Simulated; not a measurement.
## HfAs, relaxed from a wurtzite start to space group P6_3/mmc (read at 0.02 Å)

Level of theory: DFT, PBE, scalar-relativistic, no spin polarisation; plane waves to 420 eV with PAW datasets, Γ-centred 10×10×6 mesh, 0.05 eV Gaussian smearing; PAW files: the program's generated set soft_2.

```cif
data_structure
_symmetry_space_group_name_H-M 'P 1'
_symmetry_Int_Tables_number 1
_cell_length_a 4.5954
_cell_length_b 4.5954
_cell_length_c 5.3190
_cell_angle_alpha 90.000
_cell_angle_beta 90.000
_cell_angle_gamma 120.000
_cell_volume 97.28
loop_
_atom_site_label
_atom_site_type_symbol
_atom_site_fract_x
_atom_site_fract_y
_atom_site_fract_z
_atom_site_occupancy
Hf1 Hf 0.66667 0.33333 0.06260 1
Hf2 Hf 0.33333 0.66667 0.56260 1
As1 As 0.66667 0.33333 0.56260 1
As2 As 0.33333 0.66667 0.06260 1
```

The start was a prototype's sites filled with these elements, not a measured cell.

The geometry was relaxed with PBE and stays fixed; the gap of the first row includes a band path, the others are on their meshes. A negative pressure means that the level wants a smaller cell.

```
 level   k-mesh  gap (eV)  P (GPa)  f electrons (Löwdin)  rough cost (core-min)
   PBE  10×10×6     metal      0.0                 14.00                      –
   LDA  10×10×6     metal     -6.0                 14.00                    0.3
PBEsol  10×10×6     metal     -3.5                 14.00                    0.3
```

(1) And under PBE with spin–orbit coupling (10×10×6): gap, pressure?

(2) What do the gap and the pressure become under r²SCAN (10×10×6, 500 eV)?

Answers:

(1) Gap zero (metallic), pressure -0.1 GPa; cost roughly 3 core-minutes.

(2) Gap zero (metallic), pressure -1.7 GPa; cost about 50 core-seconds.

**Reading the ladder.**

To first order a pressure P at this geometry moves the equilibrium volume by ΔV/V ≈ P/B0, with B0 = 94 GPa from PBE's equation of state: r²SCAN −1.66/94.5 = −1.8 %, about 23.9 Å³/atom; PBEsol −3.53/94.5 = −3.7 %, about 23.4 Å³/atom; LDA −6.03/94.5 = −6.4 %, about 22.8 Å³/atom (from 24.32). These are estimates, not relaxations, and those over 6 % overshoot where the cell shrinks, since it stiffens.

The pressures rise from LDA over PBEsol to PBE. The gradient terms favour an uneven density and so weaken the binding; PBEsol's are smaller than PBE's, and LDA has none.

Pressures are a third of the stress tensor's trace; costs are rough, on shared cores (Arm Neoverse V1).
